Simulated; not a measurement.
Steps from a short run of molecular dynamics on a 2×2×1 supercell (16 atoms) of GaAs (NiAs type), relaxed with r2SCAN; forces from PBE in a PAW code, 3×3×3 mesh, Fermi-Dirac smearing of 0.052 eV, a Langevin thermostat at fixed volume, set at 600 K. Spin polarisation is off, nuclei are classical, and the run is far too short for thermal averages. The structure comes from a prototype and may be hypothetical.

Cell vectors in Å:
```
 7.4643  0.0000  0.0000
-3.7322  6.4643  0.0000
 0.0000  0.0000  6.3328
```

Q: At 8 fs the positions in Å are
```
Ga   0.018   0.036   0.002
Ga  -0.009   0.024   3.151
As   0.001   2.154   1.592
As   1.848   1.084   4.761
Ga  -1.880   3.222  -0.003
Ga  -1.881   3.208   3.115
As  -1.894   5.368   1.608
As  -0.009   4.289   4.762
Ga   3.703  -0.019   0.000
Ga   3.760  -0.004   3.156
As   3.771   2.143   1.581
As   5.622   1.087   4.770
Ga   1.877   3.224  -0.032
Ga   1.838   3.241   3.152
As   1.861   5.433   1.602
As   3.752   4.339   4.765
```
What are the forces, and how far does the free energy (smearing included) lie above that of step 0, with the atoms on their sites?

A: 3.0 meV an atom; forces in eV/Å:
```
Ga  -0.061  -0.126   0.015
Ga   0.024  -0.051   0.096
As   0.105   0.107  -0.073
As   0.211  -0.029  -0.128
Ga   0.053   0.058  -0.078
Ga   0.044   0.059   0.285
As   0.136   0.117  -0.033
As  -0.038   0.081  -0.025
Ga   0.041  -0.005  -0.049
Ga  -0.155   0.010   0.141
As  -0.350  -0.007   0.001
As  -0.144  -0.030  -0.039
Ga   0.042   0.120   0.140
Ga   0.181   0.037  -0.033
As   0.036  -0.250  -0.136
As  -0.126  -0.090  -0.086
```

Q: At 16 fs the positions in Å are
```
Ga   0.034   0.076   0.004
Ga  -0.017   0.042   3.139
As   0.000   2.158   1.593
As   1.835   1.079   4.765
Ga  -1.885   3.218  -0.014
Ga  -1.910   3.189   3.073
As  -1.923   5.350   1.624
As  -0.009   4.282   4.773
Ga   3.680  -0.028   0.007
Ga   3.791  -0.002   3.146
As   3.818   2.132   1.574
As   5.659   1.084   4.790
Ga   1.893   3.216  -0.055
Ga   1.804   3.244   3.144
As   1.865   5.486   1.629
As   3.762   4.363   4.786
```
What are the forces, and how far does the free energy (smearing included) lie above that of step 0, with the atoms on their sites?

A: 12.0 meV an atom; forces in eV/Å:
```
Ga  -0.086  -0.278   0.069
Ga   0.097  -0.083   0.173
As   0.210   0.220  -0.105
As   0.413   0.002  -0.231
Ga   0.106   0.113  -0.162
Ga   0.192   0.141   0.600
As   0.271   0.246  -0.057
As  -0.077   0.132  -0.026
Ga   0.081  -0.048  -0.103
Ga  -0.346   0.009   0.301
As  -0.750  -0.060  -0.051
As  -0.338   0.027  -0.103
Ga   0.050   0.201   0.225
Ga   0.336   0.082  -0.074
As   0.054  -0.531  -0.300
As  -0.212  -0.173  -0.157
```

Q: At 26 fs the positions in Å are
```
Ga   0.051   0.108   0.009
Ga  -0.017   0.070   3.122
As  -0.008   2.160   1.599
As   1.807   1.075   4.764
Ga  -1.889   3.219  -0.028
Ga  -1.960   3.165   3.025
As  -1.954   5.333   1.641
As  -0.009   4.275   4.779
Ga   3.645  -0.033   0.020
Ga   3.815   0.013   3.138
As   3.878   2.113   1.557
As   5.710   1.068   4.803
Ga   1.904   3.217  -0.077
Ga   1.768   3.249   3.140
As   1.885   5.542   1.663
As   3.785   4.378   4.817
```
What are the forces, and how far does the free energy (smearing included) lie above that of step 0, with the atoms on their sites?

A: 31.0 meV an atom; forces in eV/Å:
```
Ga  -0.109  -0.431   0.158
Ga   0.186  -0.154   0.303
As   0.334   0.399  -0.178
As   0.693   0.074  -0.311
Ga   0.218   0.115  -0.288
Ga   0.493   0.306   1.050
As   0.430   0.386  -0.074
As  -0.100   0.230   0.017
Ga   0.150  -0.140  -0.199
Ga  -0.532  -0.034   0.490
As  -1.325  -0.214  -0.227
As  -0.618   0.144  -0.149
Ga   0.054   0.247   0.293
Ga   0.474   0.148  -0.126
As  -0.018  -0.850  -0.484
As  -0.329  -0.226  -0.277
```

Q: At 28 fs the positions in Å are
```
Ga   0.053   0.115   0.011
Ga  -0.016   0.075   3.117
As  -0.009   2.158   1.599
As   1.801   1.078   4.765
Ga  -1.889   3.219  -0.031
Ga  -1.969   3.158   3.015
As  -1.959   5.331   1.645
As  -0.011   4.275   4.779
Ga   3.637  -0.035   0.023
Ga   3.816   0.013   3.137
As   3.890   2.110   1.553
As   5.717   1.064   4.804
Ga   1.907   3.216  -0.081
Ga   1.762   3.249   3.138
As   1.890   5.552   1.668
As   3.790   4.379   4.824
```
What are the forces, and how far does the free energy (smearing included) lie above that of step 0, with the atoms on their sites?

A: 35.7 meV an atom; forces in eV/Å:
```
Ga  -0.113  -0.468   0.165
Ga   0.204  -0.172   0.346
As   0.355   0.450  -0.193
As   0.746   0.072  -0.326
Ga   0.246   0.112  -0.318
Ga   0.567   0.360   1.161
As   0.456   0.406  -0.077
As  -0.094   0.239   0.029
Ga   0.160  -0.153  -0.219
Ga  -0.555  -0.038   0.516
As  -1.457  -0.275  -0.278
As  -0.664   0.166  -0.157
Ga   0.051   0.265   0.302
Ga   0.496   0.167  -0.131
As  -0.048  -0.907  -0.512
As  -0.348  -0.225  -0.309
```

Q: At 30 fs the positions in Å are
```
Ga   0.056   0.123   0.012
Ga  -0.016   0.079   3.113
As  -0.011   2.155   1.600
As   1.796   1.081   4.765
Ga  -1.891   3.218  -0.036
Ga  -1.978   3.150   3.006
As  -1.964   5.328   1.649
As  -0.014   4.275   4.780
Ga   3.631  -0.037   0.025
Ga   3.818   0.013   3.136
As   3.901   2.109   1.550
As   5.724   1.062   4.804
Ga   1.909   3.216  -0.084
Ga   1.755   3.249   3.136
As   1.895   5.560   1.672
As   3.795   4.380   4.833
```
What are the forces, and how far does the free energy (smearing included) lie above that of step 0, with the atoms on their sites?

A: 40.4 meV an atom; forces in eV/Å:
```
Ga  -0.116  -0.508   0.162
Ga   0.225  -0.186   0.391
As   0.372   0.508  -0.205
As   0.793   0.070  -0.341
Ga   0.277   0.110  -0.327
Ga   0.642   0.418   1.263
As   0.484   0.419  -0.081
As  -0.079   0.243   0.040
Ga   0.168  -0.160  -0.230
Ga  -0.574  -0.038   0.531
As  -1.585  -0.347  -0.334
As  -0.706   0.175  -0.166
Ga   0.044   0.281   0.310
Ga   0.515   0.185  -0.134
As  -0.087  -0.957  -0.535
As  -0.373  -0.213  -0.345
```

Q: At 34 fs the positions in Å are
```
Ga   0.064   0.137   0.019
Ga  -0.015   0.083   3.107
As  -0.014   2.152   1.602
As   1.790   1.087   4.766
Ga  -1.891   3.221  -0.049
Ga  -1.992   3.133   2.992
As  -1.972   5.327   1.659
As  -0.025   4.278   4.782
Ga   3.617  -0.045   0.029
Ga   3.819   0.009   3.136
As   3.915   2.107   1.542
As   5.742   1.056   4.804
Ga   1.914   3.218  -0.090
Ga   1.743   3.248   3.131
As   1.905   5.577   1.676
As   3.803   4.379   4.847
```
What are the forces, and how far does the free energy (smearing included) lie above that of step 0, with the atoms on their sites?

A: 48.4 meV an atom; forces in eV/Å:
```
Ga  -0.114  -0.581   0.136
Ga   0.270  -0.198   0.479
As   0.397   0.612  -0.224
As   0.849   0.068  -0.359
Ga   0.304   0.075  -0.292
Ga   0.764   0.525   1.422
As   0.531   0.411  -0.087
As  -0.011   0.242   0.035
Ga   0.191  -0.148  -0.236
Ga  -0.592  -0.028   0.544
As  -1.769  -0.470  -0.453
As  -0.790   0.190  -0.175
Ga   0.023   0.302   0.317
Ga   0.543   0.221  -0.127
As  -0.176  -1.047  -0.568
As  -0.421  -0.174  -0.412
```

Cost: the PBE dynamics run behind this (16 atoms in its input) was stopped at its time limit after 7.6 min of wall time on 4 threads of Arm Neoverse V2, with a peak memory of 1.6 GiB. Launch command: `dft run input.yaml --threads 4 --pin off --max-ram 3686MiB --backend cpu --events-out ev --progress --plain --runs-dir out`. The host was shared with other jobs. The program was a development build.
